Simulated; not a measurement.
All numbers below come from DFT PBE, scalar-relativistic, plane waves, PAW. All cells share a 420 eV cutoff and Γ-centred k meshes spaced at most about 0.3 Å⁻¹ (about 0.25 or finer for metals, 2π included). No spin polarisation.

These are static total energies at zero pressure.

Two forms of Mo2Se2S were relaxed alike.

A.

```cif
data_structure
_symmetry_space_group_name_H-M 'P-6m2'
_symmetry_Int_Tables_number 187
_cell_length_a 3.3364
_cell_length_b 3.3364
_cell_length_c 10.5384
_cell_angle_alpha 90.000
_cell_angle_beta 90.000
_cell_angle_gamma 120.000
_cell_volume 101.59
loop_
_atom_site_label
_atom_site_type_symbol
_atom_site_symmetry_multiplicity
_atom_site_Wyckoff_symbol
_atom_site_fract_x
_atom_site_fract_y
_atom_site_fract_z
_atom_site_occupancy
Mo1 Mo 2 h 0.33333 0.66667 0.85760 1
Se1 Se 2 g 0.00000 0.00000 0.69709 1
S1 S 1 a 0.00000 0.00000 0.00000 1
```

B.

```cif
data_structure
_symmetry_space_group_name_H-M 'P2_1/m'
_symmetry_Int_Tables_number 11
_cell_length_a 6.3562
_cell_length_b 3.3065
_cell_length_c 9.0577
_cell_angle_alpha 90.000
_cell_angle_beta 102.600
_cell_angle_gamma 90.000
_cell_volume 185.78
loop_
_atom_site_label
_atom_site_type_symbol
_atom_site_symmetry_multiplicity
_atom_site_Wyckoff_symbol
_atom_site_fract_x
_atom_site_fract_y
_atom_site_fract_z
_atom_site_occupancy
Mo1 Mo 2 e 0.10110 0.75000 0.61439 1
Mo2 Mo 2 e 0.31864 0.75000 0.00802 1
Se1 Se 2 e 0.51032 0.75000 0.79479 1
Se2 Se 2 e 0.02529 0.25000 0.84095 1
S1 S 2 e 0.26850 0.25000 0.49071 1
```

Task: Which would you expect to be lower, and how large is the difference?

Result: B is lower, by 90 meV/atom. A has space group P-6m2 (No. 187), 20.3 Å³/atom and no gap on its mesh; B has space group P2_1/m (No. 11), 18.6 Å³/atom and no gap. Counting S or Se atoms around Mo (for each partner element, those within 1.25 times its shortest distance or 1.15 times the sum of covalent radii, where it is the nearest in units of that sum or under 1.3), A and B both have Mo 6. Both come from invented guesses. The lowest form computed isn't among them: it has space group P1 (No. 1), 18.6 Å³/atom and lies 15 meV/atom below the best shown.

No dispersion correction is applied, so the spacing and binding between layers, chains or molecules are poorly described (P-6m2), and this can change margins and order among such cells. Cells relaxed within their symmetry can be saddle points. Some structure types and database cells were kept out of the candidates from the start, so a known form may be missing.
